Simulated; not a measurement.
This is a single-point calculation with the program on CaMgF4 on the sites of the fluorite structure (relaxed group P4/mmm); the level of theory is r2SCAN. Cell and atoms come from a relaxation with r2SCAN.

Input file:
```yaml
crystal:
  lattice:
    - [3.6540441543, 0.0, 0.0]
    - [0.0, 3.6540441543, 0.0]
    - [0.0, 0.0, 5.2490177025]
  atoms:
    - { symbol: Mg, position: [0.0, 0.0, 0.0] }
    - { symbol: F, position: [0.0, 0.5, 0.7673777876] }
    - { symbol: F, position: [0.0, 0.5, 0.2326222124] }
    - { symbol: Ca, position: [0.5, 0.5, 0.5] }
    - { symbol: F, position: [0.5, 0.0, 0.2326222124] }
    - { symbol: F, position: [0.5, 0.0, 0.7673777876] }
kpoints:
  mp_grid: { grid: [8, 8, 6] }
  band_path:
    path:
      - [0.0, 0.0, 0.0]
      - [0.0, 0.5, 0.0]
      - [0.5, 0.5, 0.0]
      - [0.0, 0.0, 0.5]
      - [0.0, 0.5, 0.5]
      - [0.5, 0.5, 0.5]
    npoints: 1
hamiltonian:
  xc: r2scan
scf:
  occupations: { method: fixed }
  n_extra_bands: 5
output:
  forces: true
  stress: true
  eigenvalues: true
```

Run as `dft run input.yaml --threads 2 --pin off --max-ram 20275MiB --backend cpu --events-out ev --progress --plain --runs-dir out`. It took 6.7 s on 2 threads of AMD EPYC 7R13 Processor (Zen 3), with other jobs on the host, load about 7.0 per core; peak host memory 0.73 GiB.

**Question.** Predict the output.

**Answer.** What the program printed (shortened):
```
scf.n_extra_bands = 5 over 24 filled bands (N_el = 48.0): the run solves 29 bands
Functional definition: r2SCAN
Crystal: 6 atoms, lattice volume = 70.085 Å³
Basis set: ecut = 500 eV, 1819 PW (Γ)
Symmetry: 16 space group operations
Space group: P4/mmm (ITA 123)
k-points: 60 of 384
preconditioner: auto → Resta (q_TF=auto, 2.561 Å⁻¹)  ε∞=3.0  [insulator: Δε(μ)=7.386 eV  ℏωp=27.3 eV]
NSCF: frozen V_eff on 6 k-points
SCF converged after 6 iterations
Free energy (F): -6998.991281 eV
Fermi energy:    3.269610 eV
--- Forces (eV/Å), atoms counted from 1 ---
  atom   1  Mg      0.00000      0.00000      0.00000
  atom   2  F       0.00000      0.00000    -0.00024
  atom   3  F       0.00000      0.00000      0.00024
  atom   4  Ca      0.00000      0.00000      0.00000
  atom   5  F       0.00000      0.00000      0.00024
  atom   6  F       0.00000      0.00000    -0.00024
--- Stress (GPa, compression-positive) ---
        0.034451       0.000000       0.000000
        0.000000       0.034451       0.000000
        0.000000       0.000000       0.043849
  P = ⅓ Tr σ = 0.0376 GPa (0.376 kbar)
```
Only the leading digits can be foreseen; the rest is this run's record.

The file bands.tsv (bands near the Fermi energy, numbered from 0, rounded):
```tsv
# k_distance	band_19	band_20	band_21	band_22	band_23	band_24	band_25	band_26	band_27
# fermi_ev = 3.269610
# [0, 0, 0] at k_distance = 0.000000
# [0, 0.5, 0] at k_distance = 0.859758
# [0.5, 0.5, 0] at k_distance = 1.719515
# [0, 0, 0.5] at k_distance = 3.074721
# [0, 0.5, 0.5] at k_distance = 3.934479
# [0.5, 0.5, 0.5] at k_distance = 4.794236
# levels_relative_to = fermi_ev
0.000	-0.483	-0.483	-0.405	-0.405	-0.094	7.150	9.217	10.622	11.071
0.860	-1.454	-1.362	-1.118	-0.493	-0.286	9.999	10.188	10.275	10.427
1.720	-0.496	-0.405	-0.387	-0.087	0.000	8.386	10.573	11.506	11.506
3.075	-1.188	-0.601	-0.601	-0.280	-0.280	8.557	9.269	10.560	10.644
3.934	-1.620	-1.402	-1.302	-1.018	-0.984	10.226	10.359	10.934	11.129
4.794	-0.951	-0.341	-0.227	-0.169	-0.155	8.672	11.046	11.148	11.148
```
In order the rows are Γ, X, M, Z, R, A.

r2SCAN gives an indirect gap of 7.15 eV, from M to Γ; the least direct gap is 7.24 eV at Γ. The mean stress is close to zero (0.04 GPa).

Note: simulated data, non-magnetic, for a generated structure that need not be the stable one.
